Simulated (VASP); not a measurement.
# RbCl in VASP 6.6.1, single-point calculation

INCAR

```
LCHARG = .FALSE.
SIGMA = 0.02
GGA = PE
PREC = Accurate
LREAL = .FALSE.
IBRION = -1
NELM = 54
ISMEAR = -1
NBANDS = 15
EDIFF = 1E-7
NSW = 0
ISIF = 2
LMAXMIX = 4
ENCUT = 520
LWAVE = .FALSE.
LASPH = .TRUE.
```

KPOINTS

```
KPOINTS created by Atomic Simulation Environment
0
Gamma
6 6 6
0 0 0
```

POSCAR

```
Rb Cl
 1.0000000000000000
     0.0000000000000000    3.3058128186000002    3.2892837545000000
     3.3058128186000002    0.0000000000000000    3.2892837545000000
     3.3058128186000002    3.3058128186000002    0.0000000000000000
 Rb  Cl
   1   1
Cartesian
  0.0000000000000000  0.0000000000000000  0.0000000000000000
  3.3058128185999998  3.3058128185999998  3.2892837545000000
```

The recommended PBE PAW datasets give the neutral cell 16 valence electrons.

Command

```
mpirun -np 1 vasp_std
```

OSZICAR

```
N       E                     dE             d eps       ncg     rms          rms(c)
DAV:   1     0.814857138587E+02    0.81486E+02   -0.69085E+03   900   0.927E+02
DAV:   2    -0.113160444440E+01   -0.82617E+02   -0.74834E+02  1245   0.169E+02
DAV:   3    -0.685676608380E+01   -0.57252E+01   -0.56940E+01  1216   0.450E+01
DAV:   4    -0.703216524804E+01   -0.17540E+00   -0.17538E+00  1305   0.733E+00
DAV:   5    -0.703342969122E+01   -0.12644E-02   -0.12644E-02  1265   0.627E-01    0.314E+00
DAV:   6    -0.667484597744E+01    0.35858E+00   -0.49714E-01  1131   0.345E+00    0.240E+00
DAV:   7    -0.665245896385E+01    0.22387E-01   -0.12252E-01  1187   0.184E+00    0.143E+00
DAV:   8    -0.666656565638E+01   -0.14107E-01   -0.17211E-02  1134   0.810E-01    0.174E-01
DAV:   9    -0.666764227266E+01   -0.10766E-02   -0.14716E-03  1152   0.205E-01    0.102E-01
DAV:  10    -0.666825835989E+01   -0.61609E-03   -0.54317E-04   970   0.146E-01    0.158E-02
DAV:  11    -0.666827360412E+01   -0.15244E-04   -0.24439E-05  1166   0.317E-02    0.105E-02
DAV:  12    -0.666828060552E+01   -0.70014E-05   -0.13321E-05   977   0.219E-02    0.334E-03
DAV:  13    -0.666828066468E+01   -0.59168E-07   -0.22635E-07  1221   0.318E-03
   1 F= -.66682807E+01 E0= -.66682807E+01  d E =-.380587E-12
```

From OUTCAR

```
k-points           NKPTS =     30   k-points in BZ     NKDIM =     30   number of bands    NBANDS=     15

   NELECT =      16.0000    total number of electrons

   dimension x,y,z NGX =    36 NGY =   36 NGZ =   36
   dimension x,y,z NGXF=    72 NGYF=   72 NGZF=   72

  energy-cutoff  :      520.00
  volume of cell :       71.89
      direct lattice vectors                 reciprocal lattice vectors
     0.000000000  3.305812819  3.289283754    -0.151248733  0.151248733  0.152008777
     3.305812819  0.000000000  3.289283754     0.151248733 -0.151248733  0.152008777
     3.305812819  3.305812819  0.000000000     0.151248733  0.151248733 -0.152008777

 k-points in reciprocal lattice and weights: KPOINTS created by Atomic Simulation Env
   0.00000000  0.00000000  0.00000000       0.005
   0.16666667  0.00000000  0.00000000       0.037
   0.33333333  0.00000000  0.00000000       0.037
   0.50000000  0.00000000  0.00000000       0.019
   0.16666667  0.16666667  0.00000000       0.009
   0.33333333  0.16666667  0.00000000       0.037
   0.50000000  0.16666667  0.00000000       0.037
  -0.33333333  0.16666667  0.00000000       0.037
   ...

 E-fermi :  -1.4113

 k-point     1 :       0.0000    0.0000    0.0000
  band No.  band energies     occupation
      1     -25.8540      2.00000
      2     -13.9009      2.00000
      3      -9.9032      2.00000
      4      -9.9028      2.00000
      5      -9.9028      2.00000
      6      -1.9128      2.00000
      7      -1.9128      2.00000
      8      -1.9066      2.00000
      9       3.0589      0.00000
     10       6.0672      0.00000
     11       6.0672      0.00000
     12       6.0975      0.00000
     13       7.0408      0.00000
     14       7.0692      0.00000
     15      10.1700      0.00000

 k-point     2 :       0.1667    0.0000    0.0000
  band No.  band energies     occupation
      1     -25.8502      2.00000
      2     -13.9159      2.00000
      3      -9.9062      2.00000
      4      -9.9058      2.00000
      5      -9.8966      2.00000
      6      -2.1627      2.00000
      7      -1.9995      2.00000
      8      -1.9968      2.00000
      9       3.6736      0.00000
     10       5.9053      0.00000
     11       6.4100      0.00000
     12       6.4280      0.00000
     13       7.4399      0.00000
     14       7.4717      0.00000
     15      11.2184      0.00000

 k-point     3 :       0.3333    0.0000    0.0000
  band No.  band energies     occupation
      1     -25.8426      2.00000
      2     -13.9457      2.00000
      3      -9.9130      2.00000
      4      -9.9113      2.00000
      5      -9.8844      2.00000
      6      -2.5797      2.00000
      7      -2.1635      2.00000
      8      -2.1634      2.00000
      9       5.0035      0.00000
     10       5.8901      0.00000
     11       7.3540      0.00000
     12       7.3667      0.00000
     13       8.4535      0.00000
     14       8.4935      0.00000
     15      10.8763      0.00000

 ...

  Total        0.2928311      0.2928311      0.3706063      0.0000000      0.0000000     -0.0000000
  in kB        6.5258918      6.5258918      8.2591531      0.0000000      0.0000000     -0.0000000
  external PRESSURE =       7.1036455 kB  Pullay stress =       0.0000000 kB

 POSITION                                       TOTAL-FORCE (eV/Angst)
 -----------------------------------------------------------------------------------
      0.00000      0.00000      0.00000        -0.000000     -0.000000      0.000000
      3.30581      3.30581      3.28928         0.000000      0.000000     -0.000000
 -----------------------------------------------------------------------------------
    total drift:                                0.000000      0.000000      0.000000

  FREE ENERGIE OF THE ION-ELECTRON SYSTEM (eV)
  ---------------------------------------------------
  free  energy   TOTEN  =        -6.6682806647 eV

  energy  without entropy=       -6.6682806647  energy(sigma->0) =       -6.66828066
```

It converged. Results: gap between bands v and c on the k mesh 4.97 eV; least direct gap on the k mesh 4.97 eV; pressure 0.7 GPa. Band v is the last that the valence electrons fill when counted band by band, and c is the next.

On sound settings PBE gives a gap of 4.97 eV on its mesh and a pressure of 0.7 GPa for the intended cell.

The run took about 23 s on one core of a shared host (Intel Xeon Platinum 8488C) and held 0.21 GiB at most.
